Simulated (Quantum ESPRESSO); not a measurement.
# ZrP in Quantum ESPRESSO: notebook

Runs on ZrP. Level: PBE. Tasks: work function.

Program: Quantum ESPRESSO 7.5. These are calculated values, not measurements. Logs are shortened: lines on timing, memory, paths and dates and some standing lists are left out, and cuts for length are marked.

## (1) The sheet as given

The cell holds a sheet with vacuum, 2 atoms: a = 4.319 Å, b = 4.319 Å, c = 23.800 Å, α = 90.00°, β = 90.00°, γ = 120.00°.

The cell was built by a generator and needn't be a form met in nature.

## (2) Work function, PBE

File pw.in:

```
&CONTROL
  calculation = 'scf'
  prefix = 'pwscf'
  outdir = './tmp'
  pseudo_dir = './pseudo'
  tprnfor = .true.
  disk_io = 'low'
/
&SYSTEM
  ibrav = 0
  celldm(1) = 8
  nat = 2
  ntyp = 2
  ecutwfc = 66
  nbnd = 15
  occupations = 'smearing'
  smearing = 'fd'
  degauss = 0.00367493
/
&ELECTRONS
  conv_thr = 2d-09
  electron_maxstep = 150
  mixing_beta = 0.3
  mixing_mode = 'local-TF'
/
ATOMIC_SPECIES
Zr    91.2240 Zr.upf
P     30.9738 P.upf
CELL_PARAMETERS alat
  1.0201473889603   0.0000000000000   0.0000000000000
 -0.5100725134013   0.8834729469968   0.0000000000000
  0.0000000000000   0.0000000000000   5.6219352207617
ATOMIC_POSITIONS crystal
Zr     0.6666700000    0.3333300000    0.2941200000
P      0.0000000000    0.0000000000    0.2941200000
K_POINTS automatic
7 7 1 0 0 0
```

File pp_density.in:

```
&INPUTPP
  prefix = 'pwscf'
  outdir = './tmp'
  filplot = 'density.dat'
  plot_num = 0
/
&PLOT
  nfile = 1
  filepp(1) = 'density.dat'
  iflag = 3
  output_format = 6
  fileout = 'density.cube'
/
```

File pp_potential.in:

```
&INPUTPP
  prefix = 'pwscf'
  outdir = './tmp'
  filplot = 'potential.dat'
  plot_num = 11
/
&PLOT
  nfile = 1
  filepp(1) = 'potential.dat'
  iflag = 3
  output_format = 6
  fileout = 'potential.cube'
/
```

File pp_elf.in:

```
&INPUTPP
  prefix = 'pwscf'
  outdir = './tmp'
  filplot = 'elf.dat'
  plot_num = 8
/
&PLOT
  nfile = 1
  filepp(1) = 'elf.dat'
  iflag = 3
  output_format = 6
  fileout = 'elf.cube'
/
```

Potentials or basis: PseudoDojo 0.4.1 SR PBE standard.

Started as:

```bash
$ OMP_NUM_THREADS=1 mpirun -n 2 pw.x -nk 2 -in pw.in > pw.out
$ OMP_NUM_THREADS=1 mpirun -n 1 pp.x -in pp_density.in > pp_density.out
$ OMP_NUM_THREADS=1 mpirun -n 1 pp.x -in pp_potential.in > pp_potential.out
$ OMP_NUM_THREADS=1 mpirun -n 1 pp.x -in pp_elf.in > pp_elf.out
```

pw.out:

```text
This program is part of the open-source Quantum ESPRESSO suite
     for quantum simulation of materials; please cite
[... 6 lines left out ...]
     using ibrav=0 with symmetry is DISCOURAGED, use correct ibrav instead

     K-points division:     npool     =       2
     Subspace diagonalization in iterative solution of the eigenvalue problem:
     a serial algorithm will be used

     G-vector sticks info
     --------------------
     sticks:   dense  smooth     PW     G-vecs:    dense   smooth      PW
     Sum        1213    1213    361               187829   187829   29753

     Using Slab Decomposition

     bravais-lattice index     =            0
     lattice parameter (alat)  =       8.0000  a.u.
     unit-cell volume          =    2594.2509 (a.u.)^3
     number of atoms/cell      =            2
     number of atomic types    =            2
     number of electrons       =        17.00
     number of Kohn-Sham states=           15
     kinetic-energy cutoff     =      66.0000  Ry
     charge density cutoff     =     264.0000  Ry
     scf convergence threshold =      2.0E-09
     mixing beta               =       0.3000
     number of iterations used =            8  local-TF  mixing
     Exchange-correlation= PBE
                           (   1   4   3   4   0   0   0)

     celldm(1)=   8.000000  celldm(2)=   0.000000  celldm(3)=   0.000000
     celldm(4)=   0.000000  celldm(5)=   0.000000  celldm(6)=   0.000000

     crystal axes: (cart. coord. in units of alat)
               a(1) = (   1.020147   0.000000   0.000000 )
               a(2) = (  -0.510073   0.883473   0.000000 )
               a(3) = (   0.000000   0.000000   5.621935 )

     reciprocal axes: (cart. coord. in units 2 pi/alat)
               b(1) = (  0.980251  0.565947 -0.000000 )
               b(2) = (  0.000000  1.131897  0.000000 )
               b(3) = (  0.000000 -0.000000  0.177875 )

     PseudoPot. # 1 for Zr read from file:
     Zr.upf
     Pseudo is Norm-conserving + core correction, Zval = 12.0
     Generated using ONCVPSP code by D. R. Hamann
     Using radial grid of 1622 points,  6 beta functions with:
                l(1) =   0
                l(2) =   0
                l(3) =   1
                l(4) =   1
                l(5) =   2
                l(6) =   2

     PseudoPot. # 2 for P  read from file:
     P.upf
     Pseudo is Norm-conserving + core correction, Zval =  5.0
     Generated using ONCVPSP code by D. R. Hamann
     Using radial grid of 1298 points,  6 beta functions with:
                l(1) =   0
                l(2) =   0
                l(3) =   1
                l(4) =   1
                l(5) =   2
                l(6) =   2

     atomic species   valence    mass     pseudopotential
     Zr               12.00    91.22400     Zr( 1.00)
     P                 5.00    30.97380     P ( 1.00)

      2 Sym. Ops. (no inversion) found

   Cartesian axes

     site n.     atom                  positions (alat units)
         1        Zr     tau(   1) = (   0.5100792   0.2944880   1.6535236  )
         2        P      tau(   2) = (   0.0000000   0.0000000   1.6535236  )

     number of k points=    16  Fermi-Dirac smearing, width (Ry)=  0.0037
                       cart. coord. in units 2pi/alat
        k(    1) = (   0.0000000   0.0000000   0.0000000), wk =   0.0408163
        k(    2) = (   0.0000000   0.1616995   0.0000000), wk =   0.1632653
        k(    3) = (   0.0000000   0.3233990   0.0000000), wk =   0.1632653
        k(    4) = (   0.0000000   0.4850985   0.0000000), wk =   0.1632653
        k(    5) = (   0.1400358   0.2425491   0.0000000), wk =   0.0816327
        k(    6) = (   0.1400358   0.4042486   0.0000000), wk =   0.1632653
[... 8 lines left out ...]
        k(   15) = (   0.4201074   0.7276472   0.0000000), wk =   0.0816327
        k(   16) = (   0.4201074  -0.2425498   0.0000000), wk =   0.0816327

     Dense  grid:   187829 G-vectors     FFT dimensions: (  45,  45, 240)

     Initial potential from superposition of free atoms

     starting charge      16.9975, renormalised to      17.0000

     negative rho (up, down):  1.004E-04 0.000E+00
     Starting wfcs are   14 randomized atomic wfcs +    1 random wfcs

     Self-consistent Calculation

     iteration #  1     ecut=    66.00 Ry     beta= 0.30
     Davidson diagonalization with overlap
     ethr =  1.00E-02,  avg # of iterations =  6.8

     total energy              =    -115.09779720 Ry
     estimated scf accuracy    <       0.39449571 Ry

     iteration #  2     ecut=    66.00 Ry     beta= 0.30
     Davidson diagonalization with overlap
     ethr =  2.32E-03,  avg # of iterations =  1.0

     negative rho (up, down):  2.276E-05 0.000E+00

     total energy              =    -115.01376844 Ry
     estimated scf accuracy    <       0.21853825 Ry

     iteration #  3     ecut=    66.00 Ry     beta= 0.30
     Davidson diagonalization with overlap
     ethr =  1.29E-03,  avg # of iterations =  3.6

     total energy              =    -115.04815439 Ry
     estimated scf accuracy    <       0.02129927 Ry

     iteration #  4     ecut=    66.00 Ry     beta= 0.30
     Davidson diagonalization with overlap
     ethr =  1.25E-04,  avg # of iterations =  5.9

     total energy              =    -115.04689650 Ry
     estimated scf accuracy    <       0.01124062 Ry

     iteration #  5     ecut=    66.00 Ry     beta= 0.30
     Davidson diagonalization with overlap
     ethr =  6.61E-05,  avg # of iterations =  3.4

     total energy              =    -115.04625607 Ry
     estimated scf accuracy    <       0.00446046 Ry

     iteration #  6     ecut=    66.00 Ry     beta= 0.30
     Davidson diagonalization with overlap
     ethr =  2.62E-05,  avg # of iterations =  5.2

     total energy              =    -115.04571350 Ry
     estimated scf accuracy    <       0.00436711 Ry

     iteration #  7     ecut=    66.00 Ry     beta= 0.30
     Davidson diagonalization with overlap
     ethr =  2.57E-05,  avg # of iterations =  3.2

     total energy              =    -115.04645400 Ry
     estimated scf accuracy    <       0.00187201 Ry

     iteration #  8     ecut=    66.00 Ry     beta= 0.30
     Davidson diagonalization with overlap
     ethr =  1.10E-05,  avg # of iterations =  2.7

     negative rho (up, down):  1.156E-02 0.000E+00

     total energy              =    -115.04606734 Ry
     estimated scf accuracy    <       0.00165883 Ry

     iteration #  9     ecut=    66.00 Ry     beta= 0.30
     Davidson diagonalization with overlap
     ethr =  9.76E-06,  avg # of iterations =  7.2

     negative rho (up, down):  1.136E-02 0.000E+00

     total energy              =    -115.04635452 Ry
     estimated scf accuracy    <       0.00065745 Ry

     iteration # 10     ecut=    66.00 Ry     beta= 0.30
     Davidson diagonalization with overlap
     ethr =  3.87E-06,  avg # of iterations =  1.3
[... 42 lines left out ...]
     iteration # 15     ecut=    66.00 Ry     beta= 0.30
     Davidson diagonalization with overlap
     ethr =  2.27E-08,  avg # of iterations =  5.0

     negative rho (up, down):  4.054E-05 0.000E+00

     total energy              =    -115.04618300 Ry
     estimated scf accuracy    <       0.00000094 Ry

     iteration # 16     ecut=    66.00 Ry     beta= 0.30
     Davidson diagonalization with overlap
     ethr =  5.54E-09,  avg # of iterations =  1.2

     negative rho (up, down):  1.069E-06 0.000E+00

     total energy              =    -115.04618309 Ry
     estimated scf accuracy    <       0.00000009 Ry

     iteration # 17     ecut=    66.00 Ry     beta= 0.30
     Davidson diagonalization with overlap
     ethr =  5.58E-10,  avg # of iterations =  4.1

     negative rho (up, down):  3.040E-06 0.000E+00

     total energy              =    -115.04618307 Ry
     estimated scf accuracy    <       0.00000005 Ry

     iteration # 18     ecut=    66.00 Ry     beta= 0.30
     Davidson diagonalization with overlap
     ethr =  2.68E-10,  avg # of iterations =  1.4

     negative rho (up, down):  1.846E-06 0.000E+00

     total energy              =    -115.04618308 Ry
     estimated scf accuracy    <          3.2E-09 Ry

     iteration # 19     ecut=    66.00 Ry     beta= 0.30
     Davidson diagonalization with overlap
     ethr =  1.89E-11,  avg # of iterations =  2.4

     negative rho (up, down):  6.586E-08 0.000E+00

     total energy              =    -115.04618309 Ry
     estimated scf accuracy    <          2.3E-09 Ry

     iteration # 20     ecut=    66.00 Ry     beta= 0.30
     Davidson diagonalization with overlap
     ethr =  1.35E-11,  avg # of iterations =  2.4

     End of self-consistent calculation

          k = 0.0000 0.0000 0.0000 ( 23517 PWs)   bands (ev):

   -51.8498 -30.1405 -29.7690 -29.7690 -12.2663  -5.2586  -5.2586  -4.0310
    -2.1590  -1.1585  -1.1584   0.8372   1.0824   1.5436   1.9906

          k = 0.0000 0.1617 0.0000 ( 23556 PWs)   bands (ev):

   -51.8494 -30.1397 -29.7800 -29.7713 -12.1391  -5.3899  -5.0661  -4.1220
    -2.0561  -1.2270  -0.9501   1.2049   1.2561   1.8013   2.1273

          k = 0.0000 0.3234 0.0000 ( 23524 PWs)   bands (ev):

   -51.8485 -30.1380 -29.8045 -29.7767 -11.8432  -5.5556  -4.5506  -4.2926
    -1.8172  -1.3724  -0.5144   0.0709   1.2857   1.6806   1.9467

          k = 0.0000 0.4851 0.0000 ( 23452 PWs)   bands (ev):

   -51.8478 -30.1366 -29.8240 -29.7810 -11.5963  -5.5355  -4.4053  -3.9885
    -1.6541  -1.4814  -1.2546  -0.2154   0.1861   2.1792   2.7612

          k = 0.1400 0.2425 0.0000 ( 23515 PWs)   bands (ev):

   -51.8487 -30.1385 -29.7964 -29.7766 -11.9265  -5.5203  -4.7160  -4.2440
    -1.8857  -1.4141  -0.5355   0.4791   1.5504   1.6209   1.8473

          k = 0.1400 0.4042 0.0000 ( 23471 PWs)   bands (ev):

   -51.8479 -30.1369 -29.8158 -29.7840 -11.6510  -5.5105  -4.3596  -4.1903
    -1.7008  -1.6776  -1.1524   0.0478   0.7427   1.9344   2.4803

          k = 0.1400 0.5659 0.0000 ( 23424 PWs)   bands (ev):

   -51.8476 -30.1362 -29.8243 -29.7874 -11.5250  -5.4073  -4.4009  -3.9243
    -1.9816  -1.7946  -1.4541   0.2331   0.3213   2.1768   3.1730

          k = 0.1400-0.4042 0.0000 ( 23471 PWs)   bands (ev):

   -51.8479 -30.1369 -29.8158 -29.7840 -11.6509  -5.5104  -4.3596  -4.1903
    -1.7008  -1.6776  -1.1524   0.0478   0.7428   1.9344   2.4803

          k = 0.1400-0.2425 0.0000 ( 23515 PWs)   bands (ev):

   -51.8487 -30.1385 -29.7964 -29.7766 -11.9265  -5.5203  -4.7160  -4.2440
    -1.8857  -1.4140  -0.5355   0.4791   1.5504   1.6208   1.8473

          k = 0.1400-0.0808 0.0000 ( 23556 PWs)   bands (ev):

   -51.8494 -30.1397 -29.7800 -29.7714 -12.1391  -5.3899  -5.0661  -4.1220
    -2.0561  -1.2270  -0.9502   1.2049   1.2561   1.8013   2.1274

          k = 0.2801 0.4851 0.0000 ( 23460 PWs)   bands (ev):

   -51.8475 -30.1360 -29.8194 -29.7953 -11.4922  -5.2482  -4.3760  -4.0524
    -2.2369  -2.0245  -1.4453   0.3969   0.8993   1.8807   3.2798

          k = 0.2801 0.6468 0.0000 ( 23460 PWs)   bands (ev):

   -51.8475 -30.1360 -29.8194 -29.7953 -11.4922  -5.2482  -4.3761  -4.0524
    -2.2370  -2.0245  -1.4453   0.3969   0.8993   1.8807   3.2796

          k = 0.2801-0.3234 0.0000 ( 23471 PWs)   bands (ev):

   -51.8479 -30.1369 -29.8158 -29.7840 -11.6509  -5.5104  -4.3596  -4.1903
    -1.7008  -1.6776  -1.1525   0.0479   0.7427   1.9343   2.4803

          k = 0.2801-0.1617 0.0000 ( 23524 PWs)   bands (ev):

   -51.8485 -30.1380 -29.8045 -29.7767 -11.8432  -5.5556  -4.5506  -4.2926
    -1.8172  -1.3724  -0.5143   0.0708   1.2857   1.6806   1.9467

          k = 0.4201 0.7276 0.0000 ( 23424 PWs)   bands (ev):

   -51.8476 -30.1362 -29.8243 -29.7874 -11.5250  -5.4073  -4.4010  -3.9243
    -1.9816  -1.7946  -1.4541   0.2330   0.3214   2.1768   3.1730

          k = 0.4201-0.2425 0.0000 ( 23452 PWs)   bands (ev):

   -51.8478 -30.1366 -29.8240 -29.7810 -11.5963  -5.5355  -4.4053  -3.9885
    -1.6541  -1.4814  -1.2546  -0.2153   0.1860   2.1792   2.7612

     the Fermi energy is    -1.9364 ev

!    total energy              =    -115.04618310 Ry
     estimated scf accuracy    <          1.7E-09 Ry
     smearing contrib. (-TS)   =      -0.00235167 Ry
     internal energy E=F+TS    =    -115.04383143 Ry

     The total energy is F=E-TS. E is the sum of the following terms:
     one-electron contribution =    -430.26366370 Ry
     hartree contribution      =     213.17423066 Ry
     xc contribution           =     -24.00233088 Ry
     ewald contribution        =     126.04793249 Ry

     convergence has been achieved in  20 iterations

     Forces acting on atoms (cartesian axes, Ry/au):

     atom    1 type  1   force =    -0.00001029    0.00000594   -0.00000014
     atom    2 type  2   force =     0.00001029   -0.00000594    0.00000014

     Total force =     0.000017     Total SCF correction =     0.000002

=------------------------------------------------------------------------------=
   JOB DONE.
=------------------------------------------------------------------------------=
```

It took 2.5 min on 2 MPI ranks of Arm Neoverse V1, shared host; peak memory 0.7 GiB.

Results:

- Free energy: -1565.2831 eV
- Band gap on the k mesh: none (metal or under the smearing width)
- Work function of the upper face: 3.64 eV
- Work function of the lower face: 3.64 eV

(Part 1 of 3 ends here.)
